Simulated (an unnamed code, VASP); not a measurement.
## Two plane-wave programs on Ga2O

```
Ga O
1.0
     0.00000    2.98083    2.98083
     2.98083    0.00000    2.98083
     2.98083    2.98083    0.00000
Ga O
2 1
Direct
  0.25000 0.25000 0.25000
  0.75000 0.75000 0.75000
  0.00000 0.00000 0.00000
```

The cell comes from a database or a generator and needn't be the stable form of this composition.

Alike in both runs: functional PBE; k mesh 8 × 8 × 8; occupations gaussian, width 0.1 eV; no spin polarisation.

The unnamed code relaxed the structure, and its values are those at the end. VASP's run is a single point on that final structure, the one shown.

|  | VASP | unnamed code |
| --- | --- | --- |
| version | VASP 6.6.1 | unnamed code |
| potentials or method | VASP PAW PBE potentials, release 64 (Ga_d, O) | scalar-relativistic, plane waves, PAW |
| plane-wave cutoff (eV) | 520 | 420 |
| valence electrons in the cell | 32 | 32 |

```tsv
	VASP	unnamed code	unnamed code less VASP
gap on the k mesh at the Fermi level (eV)	none	none	-
pressure (GPa)	0.2	0.2	-0.04
```

A gap of «none» marks a metal or a gap that the smearing closes. With one functional, cell and mesh, what is left measures potentials, basis and numerics.

Time and hardware:

- unnamed code: 8.2 s of wall time on 2 threads of an Arm Neoverse V1, started by `dft run input.yaml --threads 2 --pin off --max-ram 7168MiB --backend cpu --events-out ev --progress --plain --runs-dir out`.

Each time is that of a single run on a host shared with other jobs, which can slow it. The unnamed code's time covers its whole relaxation, of 10 steps. The unnamed code was a development build. These times show the scale of the cost.
